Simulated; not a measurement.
**Two states of RbVF3**

```
V F Rb
1.0
     4.33189    0.00000    0.00000
     0.00000    4.33189    0.00000
     0.00000    0.00000    8.66378
V F Rb
2 6 2
Direct
  0.00000 0.00000 0.00000
  0.00000 0.00000 0.50000
  0.50000 0.00000 0.00000
  0.50000 0.00000 0.50000
  0.00000 0.50000 0.00000
  0.00000 0.50000 0.50000
  0.00000 0.00000 0.25000
  0.00000 0.00000 0.75000
  0.50000 0.50000 0.25000
  0.50000 0.50000 0.75000
```

Level: PBE, with U_eff = 3.41 eV on V d (all-electron-ortho-atomic projectors); 420 eV; 6×6×3 Γ-centred mesh; gaussian occupations (width 0.0158 eV); the program, fixed geometry.

State A: V1 up, V2 down (collinear spin). State B: V1 up, V2 up (collinear spin).

**Question.** Compare the two self-consistent states.

**Answer.** State A is lower by 1.2 meV an atom at zero smearing.

```csv
state,free energy (meV/atom),largest moment in a small sphere (μB),net moment (μB/cell),gap on mesh (eV),pressure (GPa),largest force (eV/Å)
A,0.0,2.33,0.00,3.05,-2.4,0.00
B,1.2,2.33,6.00,2.85,-2.3,0.00
```

Origin: a known structure type with other elements, at an estimated volume, so it need not be a known compound. Caveats: an odd or shifted mesh can miss the band edges, so this level's true gap may be smaller.

Of two timed runs behind this (inputs of 10 atoms), the shorter took 44 s of wall time and the longer 51 s, on 2 threads (processor not recorded). The program was a development build.
